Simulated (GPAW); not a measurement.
# CuO (P6_3mc) in GPAW: single point with PBE

Aim: the single point of CuO with PBE.

Everything below comes from runs of GPAW 26.7.0. Logs are shortened: lines on timing, memory, paths and dates and some standing lists are left out, and cuts for length are marked. The log counts tension as positive stress, the text compression.

### Step 1. Starting point

The structure is hexagonal, space group P6_3mc (No. 186). The conventional cell has a = 3.288 Å, b = 3.288 Å, c = 5.385 Å, α = 90.00°, β = 90.00°, γ = 120.00°. Cu (site symmetry 3m) is surrounded by 4 O at 2.01 to 2.02 Å. O (site symmetry 3m) is surrounded by 4 Cu at 2.01 to 2.02 Å.

Measurements of this composition are mostly on another form, of space group No. 15.

### Step 2. Single point, PBE

The input, run.py:

```python
from ase.dft.bandgap import bandgap
from ase.io import write
from ase.spacegroup import crystal
from ase.units import GPa
from gpaw import GPAW, PW

# Cu 2b
# O 2b
atoms = crystal(['Cu', 'O'],
                basis=[[0.6666666667, 0.3333333333, 0.0],
                       [0.6666666667, 0.3333333333, 0.6252]],
                spacegroup=186, setting=1,  # P6_3mc
                cellpar=[3.28802443, 3.28802443, 5.38502486, 90.0, 90.0, 120.0],
                primitive_cell=True)

calc = GPAW(mode=PW(650),
            xc='PBE',
            kpts={'size': (8, 8, 4), 'gamma': True},
            occupations={'name': 'fermi-dirac', 'width': 0.05},
            nbands=33,
            maxiter=120,
            txt='gpaw.txt')
atoms.calc = calc
energy = atoms.get_potential_energy()
forces = atoms.get_forces()
stress = atoms.get_stress()
calc.write('gs.gpw')
write('result.traj', atoms)
print(f'Energy: {energy:.6f} eV')
print('Forces (eV/A):')
print(forces.round(4))
print('Stress (GPa):', (stress / GPa).round(3))
print('Fermi level:', round(calc.get_fermi_level(), 4), 'eV')
print(f'Gap: {bandgap(calc)[0]:.4f} eV, direct: {bandgap(calc, direct=True)[0]:.4f} eV')
```

Potentials or basis: GPAW PAW data sets (gpaw-data 1.2.1), pw.

The run is started by

```
> OMP_NUM_THREADS=1 python run.py
```

gpaw.txt:

```text
__  _  _
 | _ |_)|_||  |
 |__||  | ||/\| - 26.7.0

Input parameters:
  mode=PW(ecut=650.0),
  kpts=MonkhorstPack(size=(8, 8, 4), gamma=True),
  maxiter=120,
  nbands=33,
  occupations=Occupations(name='fermi-dirac', width=0.05),
  xc=XC(name='PBE')

Diagonalizing LCAO Hamiltonian
Converting LCAO to pw mode

        Cu O

        O
           Cu

Atoms  # Å, Bohr magnetons
|   | symbol |         x |        y |        z |    initial magnetic moments |
|---|--------|-----------|----------|----------|-----------------------------|
| 0 |     Cu |  1.644012 | 0.949171 | 0.000000 | ( 0.0000,  0.0000,  0.0000) |
| 1 |     Cu | -0.000000 | 1.898342 | 2.692512 | ( 0.0000,  0.0000,  0.0000) |
| 2 |      O |  1.644012 | 0.949171 | 3.366718 | ( 0.0000,  0.0000,  0.0000) |
| 3 |      O | -0.000000 | 1.898342 | 0.674205 | ( 0.0000,  0.0000,  0.0000) |

Unit cell  # Å
| periodic |         x |        y |        z |  lengths |     angles |
|----------|-----------|----------|----------|----------|------------|
|      yes |  3.288024 | 0.000000 | 0.000000 | 3.288024 |  90.000000 |
|      yes | -1.644012 | 2.847513 | 0.000000 | 3.288024 |  90.000000 |
|      yes |  0.000000 | 0.000000 | 5.385025 | 5.385025 | 120.000000 |

Number of symmetries: 6
Symmetry operations  # r_c * U_cc + t_c -> r_c
|   | kind |            matrix            |
|---|------|------------------------------|
| 0 |  σ   |  1, 1, 0,  0,-1, 0,  0, 0, 1 |
| 1 |  E   |  1, 0, 0,  0, 1, 0,  0, 0, 1 |
| 2 |  C3  |  0, 1, 0, -1,-1, 0,  0, 0, 1 |
| 3 |  σ   |  0,-1, 0, -1, 0, 0,  0, 0, 1 |
| 4 |  σ   | -1, 0, 0,  1, 1, 0,  0, 0, 1 |
| 5 |  C3  | -1,-1, 0,  1, 0, 0,  0, 0, 1 |

BZ-sampling:
  Number of BZ points: 256
  Number of IBZ points: 35

  Monkhorst-Pack size: [8, 8, 4]
  Monkhorst-Pack shift: [0.0625, 0.0625, 0.125]

K-points  # in reciprocal-cell coordinates
|     |                                coordinates |     weight |
|-----|--------------------------------------------|------------|
|   0 | (  0.00000000,   0.00000000,   0.00000000) | 0.00390625 |
|   1 | (  0.00000000,   0.00000000,   0.25000000) | 0.00781250 |
|   2 | (  0.00000000,   0.00000000,   0.50000000) | 0.00390625 |
|   3 | (  0.12500000,   0.00000000,  -0.25000000) | 0.02343750 |
|   4 | (  0.12500000,   0.00000000,   0.00000000) | 0.02343750 |
|   5 | (  0.12500000,   0.00000000,   0.25000000) | 0.02343750 |
|   6 | (  0.12500000,   0.00000000,   0.50000000) | 0.02343750 |
|   7 | (  0.25000000,  -0.12500000,   0.00000000) | 0.02343750 |
|   8 | (  0.25000000,  -0.12500000,   0.25000000) | 0.04687500 |
|   9 | (  0.25000000,  -0.12500000,   0.50000000) | 0.02343750 |
| ... |                                            |            |
|  34 | (  0.50000000,   0.50000000,   0.50000000) | 0.01171875 |

Plane wave coefficients: 1926
Cutoff: 650.0 eV

Spin-components: 1 (collinear spins)
Bands:           33
Projectors:      22
Spin-degeneracy: 2
Datatype:        complex128

Parallelization:
  kpt:    1
  domain: 1
  band:   1

Density:
  Valence electrons: 34.0
  Components: 1
  Grid points: [20 20 32]
  Charge: 0.0  # |e|

Potential:
  Grid points: [20 20 32]

species:
  Cu:
    name:    Copper
    Z:       29.0
    valence: 11
    core:    18
    charge:  0.0  # [|e|]
    compensation charges:
      type: gauss
      rc: 0.33  # [Å]
      lmax: 2
    cutoffs:
      filter: 2.06  # [Å]
      core: 2.43  # [Å]
    projectors
    | kind |    occ | energy [eV] | rcut [Å] |
    |------|--------|-------------|----------|
    |   4s |  1.000 |      -4.609 |    1.164 |
    |   4p |  0.000 |      -0.698 |    1.164 |
    |   3d | 10.000 |      -5.039 |    1.058 |
    |    s |        |      22.603 |    1.164 |
    |    p |        |      26.513 |    1.164 |
    |    d |        |      22.172 |    1.058 |

    Using partial waves for Cu as LCAO basis

  O:
    name:    Oxygen
    Z:       8.0
    valence: 6
    core:    2
    charge:  0.0  # [|e|]
    compensation charges:
      type: gauss
      rc: 0.21  # [Å]
      lmax: 2
    cutoffs:
      filter: 1.17  # [Å]
      core: 0.83  # [Å]
    projectors
    | kind |    occ | energy [eV] | rcut [Å] |
    |------|--------|-------------|----------|
    |   2s |  2.000 |     -23.961 |    0.688 |
    |   2p |  4.000 |      -9.029 |    0.598 |
    |    s |        |       3.251 |    0.688 |
    |    p |        |      18.182 |    0.598 |
    |    d |        |       0.000 |    0.619 |

    Using partial waves for O as LCAO basis

Reference energy: -94124.608285  # eV

eigensolver:
  PPCG
  Converge bands: occupied
  niter=2

density mixing:
  MSR1-Mixer
  Pratt-step length: 0.05
  Maximum mixing coefficient: 0.75
  Old densities: 10
  SVD Regularization: 0.005
  Good broyden scale: 1.0
  Trust region scale: 1.0
  Backstep threshold: 4.0
  History deletion threshold: 6.0
  Fourier metric: weight=20.0, sigma=0.015

occupation numbers:
  Fermi-Dirac:
    width: 0.0500  # eV

poisson solver:
  ecut: 5200.0  # eV

xc functional:
  name: PBE with 2 nearest neighbor stencil

convergence criteria:
- Maximum [total energy] change in last 3 cyles: 0.0005 eV / valence electron
- Maximum integral of absolute [dens]ity change: 0.0001 electrons / valence electron
- Maximum integral of absolute [eigenst]ate change: 4e-08 eV^2 / valence electron
maximum number of iterations: 120

SCF iterations
|iter     | |      energy | eigst |  dens |
|---------|-|-------------|-------|-------|
|iter:   1| |  -25.181147 | +0.05 |       |
|iter:   2| |  -22.625573 | -1.79 | -0.88 |
|iter:   3| |  -19.234022 | -1.19 | -0.97 |
|iter:   4| |  -19.196139 | -3.49 | -1.57 |
|iter:   5| |  -19.707677 | -2.63 | -1.67 |
|iter:   6| |  -19.159280 | -2.78 | -1.29 |
|iter:   7| |  -19.155091 | -4.02 | -2.17 |
|iter:   8| |  -19.155177c| -5.26 | -2.78 |
|iter:   9| |  -19.155226c| -5.53 | -3.00 |
|iter:  10| |  -19.155170c| -5.86 | -3.20 |
|iter:  11| |  -19.155171c| -7.44c| -3.96 |
|iter:  12| |  -19.155170c| -7.42c| -4.44c|

Converged in 12 steps
Energy contributions relative to reference atoms: (reference = -94124.608285)

Energy contributions:
  Kinetic:          -9.371207
  Coulomb:           1.352377
  Zero:              0.474795
  External:          0.000000
  Xc:              -11.585437
  Entropy:          -0.051397
  Spinorbit:         0.000000
  ----------------------------
  Free energy:     -19.180868
  Extrapolated:    -19.155170

dipole moment: (0.000001, -0.000001, -12.875922)  # |e|*Ang

Fermi level: 3.752
Eigenvalues  # (at kpt = [0.000, 0.000, 0.000])
| band index |      eig [eV] | occ [0-2] |
|------------|---------------|-----------|
|          0 |       -14.531 |     2.000 |
|        ... |               |           |
|          5 |        -0.569 |     2.000 |
|          6 |        -0.390 |     2.000 |
|          7 |        -0.390 |     2.000 |
|          8 |         1.792 |     2.000 |
|          9 |         1.792 |     2.000 |
|         10 |         2.053 |     2.000 |
|         11 |         2.053 |     2.000 |
|         12 |         2.145 |     2.000 |
|         13 |         3.765 |     0.868 |
|         14 |         3.765 |     0.868 |
|         15 |         4.372 |     0.000 |
|         16 |         4.482 |     0.000 |
|         17 |         4.482 |     0.000 |
|         18 |         4.701 |     0.000 |
|         19 |         9.403 |     0.000 |
|         20 |        11.466 |     0.000 |
|        ... |               |           |
|         32 |        25.043 |     0.000 |

No gap
No difference between direct/indirect transitions

Forces  # eV/Ang
|        x |        y |        z |
|----------|----------|----------|
|  0.00000 |  0.00000 | -0.07868 |  # Cu   0
| -0.00000 |  0.00000 | -0.07845 |  # Cu   1
| -0.00000 | -0.00000 |  0.08100 |  # O    2
|  0.00000 |  0.00000 |  0.08112 |  # O    3

Stress tensor  # eV/Ang^3
|         x |         y |         z |
|-----------|-----------|-----------|
|  0.062448 | -0.000000 | -0.000000 |
| -0.000000 |  0.062448 |  0.000000 |
| -0.000000 |  0.000000 |  0.056117 |

# Writing to gs.gpw (mode='')
```

Run time: 32 s. Hardware: 1 thread of Intel Xeon at 2.60GHz (Ice Lake), shared host; peak memory 0.19 GiB.

Results:

| Item | Value |
| --- | --- |
| Free energy | -19.1809 eV |
| Pressure | -9.7 GPa |
| Largest force | 0.081 eV/Å |
| Band gap on the k mesh | none (metal or under the smearing width) |

Forces on the atoms (eV/Å):
```
Cu   0.000  0.000 -0.079
Cu   0.000  0.000 -0.078
O    0.000  0.000  0.081
O    0.000  0.000  0.081
```

Stress tensor (GPa, compression positive):
```
-10.01   0.00   0.00
  0.00 -10.01   0.00
  0.00   0.00  -8.99
```

Caveat: with this Cu data set, volumes or pressures lay over 1.5 % or 2 GPa off other programs in two to four cells of ten; the cutoff is short for stress and forces, so pressures can be off by a GPa or more; the run has no spin polarisation; semilocal functionals often make such compounds metallic where correlation or magnetic order opens a gap, which also shifts bond lengths.
